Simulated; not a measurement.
The calculation used DFT PBE, scalar-relativistic, plane waves, PAW. All cells share a 420 eV cutoff and Γ-centred k meshes spaced at most about 0.3 Å⁻¹ (about 0.25 or finer for metals, 2π included). Spin is collinear in cells that carry moments; the others ran without spin or lost their moments.

These are static total energies at zero pressure.

Two forms of Mg5NiSe6 were relaxed alike.

A. (no moments)

```yaml
crystal:
  lattice:
    - [3.85131, 0.00000, 0.00000]
    - [0.00000, 3.85131, 0.00000]
    - [0.00000, 0.00000, 16.17010]
  atoms:
    - { symbol: Mg, position: [0.00000, 0.00000, 0.83991] }
    - { symbol: Mg, position: [0.00000, 0.00000, 0.16009] }
    - { symbol: Mg, position: [0.50000, 0.50000, 0.32751] }
    - { symbol: Mg, position: [0.00000, 0.00000, 0.50000] }
    - { symbol: Mg, position: [0.50000, 0.50000, 0.67249] }
    - { symbol: Ni, position: [0.50000, 0.50000, 0.00000] }
    - { symbol: Se, position: [0.00000, 0.00000, 0.00000] }
    - { symbol: Se, position: [0.50000, 0.50000, 0.15300] }
    - { symbol: Se, position: [0.00000, 0.00000, 0.32911] }
    - { symbol: Se, position: [0.50000, 0.50000, 0.50000] }
    - { symbol: Se, position: [0.00000, 0.00000, 0.67089] }
    - { symbol: Se, position: [0.50000, 0.50000, 0.84700] }
```

B. (parallel moments up to 1.2 μB)

```yaml
crystal:
  lattice:
    - [3.85368, 0.00000, 0.00000]
    - [-1.92684, 3.33739, 0.00000]
    - [0.00000, 0.00000, 18.84905]
  atoms:
    - { symbol: Mg, position: [0.00000, 0.00000, 0.65683] }
    - { symbol: Mg, position: [0.00000, 0.00000, 0.00000] }
    - { symbol: Mg, position: [0.00000, 0.00000, 0.34317] }
    - { symbol: Mg, position: [0.00000, 0.00000, 0.82841] }
    - { symbol: Mg, position: [0.00000, 0.00000, 0.17159] }
    - { symbol: Ni, position: [0.00000, 0.00000, 0.50000] }
    - { symbol: Se, position: [0.33333, 0.66667, 0.74262] }
    - { symbol: Se, position: [0.33333, 0.66667, 0.08579] }
    - { symbol: Se, position: [0.66667, 0.33333, 0.91421] }
    - { symbol: Se, position: [0.66667, 0.33333, 0.25738] }
    - { symbol: Se, position: [0.33333, 0.66667, 0.42938] }
    - { symbol: Se, position: [0.66667, 0.33333, 0.57062] }
```

Question: Which would you expect to be lower, and how large is the difference?

Answer: B is lower, by 10 meV/atom. A has Mg and Ni ordered on rock salt sites, space group P4/mmm (No. 123), 20.0 Å³/atom and no gap on its mesh; B has Mg and Ni ordered on nickel arsenide sites, space group P-3m1 (No. 164), 20.2 Å³/atom and a gap of 0.26 eV. Counting Se atoms around Mg and Ni (those within 1.25 times the shortest such distance or 1.15 times the sum of covalent radii, 1.27 where that leaves under three; a plus sign parts nearer from farther groups), A has Mg 6, Ni 2+4 and B has Mg 6, Ni 6. Their magnetic states differ too, which can make part of the margin. In A, around Mg on a site of symmetry 4mm lie 6 Se at 2.59–2.73 Å; around Ni lie 2 Se at 2.47 Å and 4 Se at 2.72 Å; Se on a site of symmetry 4/mmm has 2 Mg at 2.59 Å and 4 Ni at 2.72 Å; 5 more sites not described. In B, around Mg on a site of symmetry 3m lie 6 Se at 2.75–2.76 Å, 1 Ni at 2.96 Å and 1 Mg at 3.23 Å; around Ni lie 6 Se at 2.59 Å and 2 Mg at 2.96 Å; around Se on its first site lie 6 Mg at 2.75 Å; 4 more sites not described. Both come from invented guesses.

For metals, differences of a few meV/atom aren't resolved. Kohn–Sham gaps at this level usually fall short of measured ones. No Hubbard U is applied to the 3d shell of Ni. Another magnetic order may lie lower. Cells relaxed within their symmetry can be saddle points.
